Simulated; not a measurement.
input.yaml

```yaml
crystal:
  lattice:
    - [0.0, 2.8977315181, 2.8977315181]
    - [2.8977315181, 0.0, 2.8977315181]
    - [2.8977315181, 2.8977315181, 0.0]
  atoms:
    - { symbol: Os, position: [0.125, 0.125, 0.125] }
    - { symbol: Os, position: [0.875, 0.875, 0.875] }
hamiltonian:
  xc: rpbe
  pseudopotentials:
    kind: paw
    paw:
      Os: "pseudopotentials/Os.paw"
basis:
  ecutwfc: 420
  fft_grid_basis: typed
kpoints:
  mp_grid: { grid: [11, 11, 11], shift: [0, 0, 0] }
magnetization:
  spin_polarized: false
scf:
  occupations: { method: fermi_dirac, width: 0.1 }
  lower_state_search: "off"
output:
  stress: true
```

Terminal output

```
Engine: dft, aarch64-unknown-linux-gnu
Pseudopotentials: kind: paw
Pseudopotential: Os, paw, valence charge 16, recommended cutoff 420 eV (normal) 
Functional definition: RPBE
  parameter kappa = 0.804
  parameter beta = 0.06672455060314922
  exchange = rpbe_x(kappa = kappa, mu = beta*pi^2/3)
  correlation = pbe_c(beta = beta)
Crystal: 2 atoms, lattice volume = 48.664 Å³
Basis set: ecut = 420 eV, 941 PW (Γ)
Bands: 20, of which v1, the nominal top of the filled ones, is band 16 counted from 1 (15 counted from 0)
Symmetry: 48 space group operations
Space group: Fd-3m (ITA 227), of the structure as read, at distance tolerance 3.7e-5 Å
k-points: 56 of 1331
Non-local potential: Os, projectors of the file, l = 0: 3, l = 1: 2, l = 2: 2, l = 3: 1
PAW form: soft (Blöchl's): semilocal exchange-correlation on the pseudo side does not see the compensation charge
PAW frozen core: Os, regenerated for the run's functional, and the local potential with it (the file was generated under x = pbe(κ = 0.804, μ = 0.2195149727645171), c = pbe(β = 0.06672455060314922))
PAW one-centre angular grid: Os, 590 points (default); XC on 64 Gauss nodes
Initial density: superposition of atomic densities (neutral atoms: chi_scale 0, normalization atom), corrected by the library's trained network
Initial wavefunctions: pseudopotential atomic-orbital guess
Functional: x = rpbe, c = pbe(β = 0.06672455060314922)
SCF iter   1: F=—  HF=-22792.716163 eV  |F-HF|=—  |Δ(HF+E_count)|=         —  Δρ=8.50e-3  dr2=4.67e-2  ethr=1.77e-3  ⟨swp⟩=5.3  Hψ=4574  notcnv=0
SCF iter   2: F=—  HF=-22792.707709 eV  |F-HF|=—  |Δ(HF+E_count)|=   8.45e-3  Δρ=4.49e-3  dr2=7.36e-3  ethr=1.46e-4  ⟨swp⟩=2.8  Hψ=2483  notcnv=0
SCF iter   3: F=—  HF=-22792.706438 eV  |F-HF|=—  |Δ(HF+E_count)|=   1.27e-3  Δρ=7.79e-4  dr2=4.33e-4  ethr=2.30e-5  ⟨swp⟩=2.0  Hψ=1937  notcnv=0
SCF iter   4: F=—  HF=-22792.706433 eV  |F-HF|=—  |Δ(HF+E_count)|=   4.64e-6  Δρ=1.37e-4  dr2=1.07e-5  ethr=1.35e-6  ⟨swp⟩=2.0  Hψ=1578  notcnv=0
SCF iter   5: F=—  HF=-22792.706429 eV  |F-HF|=—  |Δ(HF+E_count)|=   4.09e-6  Δρ=1.46e-5  dr2=9.80e-8  ethr=3.35e-8  ⟨swp⟩=2.0  Hψ=1580  notcnv=0
SCF iter   6: F=-22792.706429 eV  HF=-22792.706429 eV  |F-HF|=7.79e-10  |Δ(HF+E_count)|=   8.98e-8  Δρ=7.29e-7  dr2=1.42e-10  ethr=3.06e-10  ⟨swp⟩=2.2  Hψ=4102  notcnv=0
SCF 1 converged in 6 iterations: F = -22792.706429 eV  dr2 = 1.42e-10
SCF converged after 6 iterations
Free energy (F): -22792.706429 eV
Harris-Foulkes:  -22792.706429 eV  (|F-HF|=7.79e-10)
Internal energy: -22792.637825 eV  (E = F + TS)
E sigma→0 (E₀):  -22792.672127 eV
Entropy (-TS):   -0.068604 eV (-34.302 meV/atom)
Fermi energy:    12.836836 eV
--- Per-component energies (eV) ---
  E_band       = -523.266313
  E_kinetic    = 1112.847389
  E_local      = -3140.499812  (includes V_loc(G=0)·N_el)
  E_nonlocal   = -4.286837
  E_hartree    = 1241.702890
  E_xc         = -527.203289
  E_vxc        = -558.455180  (∫ρ·V_xc dr)
  E_paw        = -18048.780041  (= ΣΔE_a)
  E_vpaw       = -416.277411  (= ΣTr[D̂ρ^β])
  E_aug_tail   = -0.000138  (compensation charges beyond the density's cutoff)
  E_ewald      = -3426.370472
  E_core_change = -0.047515  (= ΣΔE_core)
  E_smearing   = -0.068604  (= −TS)
  E_closure    = -0.000000  (closes the sum)
  Σ components = -22792.706429   (vs F -22792.706429, Δ=0.00e0)
--- Stress (GPa, compression-positive) ---
      -16.915998      -0.000000       0.000000
       -0.000000     -16.915998       0.000000
       -0.000000       0.000000     -16.915998
  P = ⅓ Tr σ = -16.9160 GPa (-169.160 kbar)
```

The RPBE equation of state behind this (2 atoms in its input) took 1.3 s of wall time on 2 threads of Arm Neoverse V2. The host was shared with other jobs. The program was a development build.
